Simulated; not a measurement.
Recipe of this trial structure of Nb2C: random cell by space group and Wyckoff sites (P4/nmm, No. 129). Its size is a rough estimate.

```xyz
6
Lattice="5.7925 0.0000 0.0000 0.0000 5.7925 0.0000 0.0000 0.0000 3.2021" Properties=species:S:1:pos:R:3 pbc="T T T"
Nb    1.4481    4.3444    0.0000
Nb    4.3444    1.4481    0.0000
Nb    4.3444    4.3444    0.0000
Nb    1.4481    1.4481    0.0000
C     2.8963    0.0000    3.1012
C     0.0000    2.8963    0.1010
```

All numbers below come from an electronic-structure code, DFT PBE, scalar-relativistic, plane waves, PAW. Cutoff 420 eV, Gaussian smearing, Γ-centred meshes. Cell and atoms relax first on a coarse mesh and then on a finer one. In between, the cell is made exact in the group found at 0.06 Å. In metals the finer mesh still leaves noise of several meV/atom or more. The steps can't lower the symmetry of their start. No spin polarisation in the relaxation; trial moments died out in a coarse test.

A guess keeps its type if space group and coordination stay and the shape of the cell changes little (axis ratios within about 15 %, angles within 6°); the volume may change.

Q: Does this structure survive the relaxation?

A: It doesn't keep its type. The symmetry goes from P4/nmm (No. 129) to P4/mmm (No. 123), and the primitive cell from 6 to 3 atoms. The volume per atom shrinks by 21.4 %, from 17.9 to 14.1 Å³. The shortest distance goes from 2.05 Å (Nb–C) to 2.40 Å (Nb–C). Counting neighbours within 15 % of an atom's shortest distance, the start has C 4, Nb 2 and the end C 8, Nb 8. In detail, at the end around Nb lie 4 C at 2.40 Å and 6 Nb at 2.71–2.86 Å; around C lie 8 Nb at 2.40 Å and 2 C at 2.86 Å.

```
Nb C
1.0
     3.83920    0.00000    0.00000
     0.00000    3.83920    0.00000
     0.00000    0.00000    2.86486
Nb C
2 1
Direct
  0.50000 0.00000 0.00000
  0.00000 0.50000 0.00000
  0.50000 0.50000 0.50000
```

Formation energies are uncorrected and refer to the elements' standard structures at the same level.

Q: At what energy does it end?

A: +0.30 eV/atom. The separate elements lie lower, so it is unstable against them.

The last run used a 12×12×16 mesh (in the run's order of axes) for its 3-atom cell and Gaussian smearing of 0.10 eV. The reference form of C is held partly by dispersion forces, which this level lacks. A later test with randomly moved atoms led to a structure 498 meV/atom lower, so this end is a saddle point or a shallow minimum.

Wall times with 3 to 6 atoms in the input, where recorded: PBE single point (2 runs), 4.1 to 4.4 s each; PBE cell relaxation (2 runs), 39 to 73 s each. They ran on one thread of Arm Neoverse V2. Launch command: `dft run input.yaml --threads 1 --pin off --max-ram 2560MiB --backend cpu --events-out ev --progress --plain --runs-dir out`. This isn't a like-for-like benchmark. The hosts were shared with other jobs. The program was a development build.
